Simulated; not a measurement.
# Ge2TeSe: a single-point run

The task is a single-point run on Ge2TeSe. The structure is shown as the input types it. The cell is built on a prototype (ordering on rocksalt) and needn't be the phase found in nature.

Program: an electronic-structure code. Level of theory: density functional or hybrid calculation with the settings of its input, plane waves (as first typed). These are calculated values, not measurements.

## (1) Starting point

It takes space group R-3m (No. 166, trigonal). Conventional cell: a = 4.109 Å, b = 4.109 Å, c = 20.035 Å, α = 90.00°, β = 90.00°, γ = 120.00°. Se (site symmetry -3m) has 6 Ge at 2.84 Å as nearest neighbours. Te (site symmetry -3m) is surrounded by 6 Ge at 2.96 Å. Ge (site symmetry 3m) is surrounded by 3 Se at 2.84 Å and 3 Te at 2.96 Å.

As a file:

```cif
data_structure
_symmetry_space_group_name_H-M 'R-3m:H'
_symmetry_Int_Tables_number 166
_cell_length_a 4.1087
_cell_length_b 4.1087
_cell_length_c 20.0346
_cell_angle_alpha 90.000
_cell_angle_beta 90.000
_cell_angle_gamma 120.000
_cell_volume 292.90
loop_
_atom_site_label
_atom_site_type_symbol
_atom_site_symmetry_multiplicity
_atom_site_Wyckoff_symbol
_atom_site_fract_x
_atom_site_fract_y
_atom_site_fract_z
_atom_site_occupancy
Se1 Se 3 a 0.00000 0.00000 0.00000 1
Te1 Te 3 b 0.66667 0.33333 0.83333 1
Ge1 Ge 6 c 0.33333 0.66667 0.92187 1
```

## (2) The run

Contents of input.yaml:

```yaml
crystal:
  lattice:
    - [2.0543391937, 1.1860732865, 6.6782109362]
    - [-2.0543391937, 1.1860732865, 6.6782109362]
    - [0.0, -2.372146573, 6.6782109362]
  atoms:
    - { symbol: Se, position: [1.0, 0.0, 0.0] }
    - { symbol: Te, position: [0.5, 0.5, 0.5] }
    - { symbol: Ge, position: [0.2552059458, 0.2552059458, 0.2552059458] }
    - { symbol: Ge, position: [0.7447940542, 0.7447940542, 0.7447940542] }
kpoints:
  mp_grid: { grid: [6, 6, 6] }
hamiltonian:
  xc: pbe
scf:
  occupations: { method: fixed }
  n_extra_bands: 5
  max_iter: 82
output:
  forces: true
  stress: true
  eigenvalues: true
basis:
  ecutwfc: -100
```

Launch:

```console
> dft run input.yaml --threads 4 --pin off --max-ram 3686MiB --backend cpu --events-out ev --progress --plain --runs-dir out
```

What happens when this is run?

The program refused the input before any cycle. The line that matters: «invalid value for `basis.ecutwfc`: must be finite and > 0; got -100 eV»

In the input, basis.ecutwfc is -100. A value lies outside the range that the key allows.

Remedy: delete basis.ecutwfc (the default then holds).

The run behind this (4 atoms in its input) lasted 0.16 s of wall time on 4 threads (processor not recorded). The program was a development build.
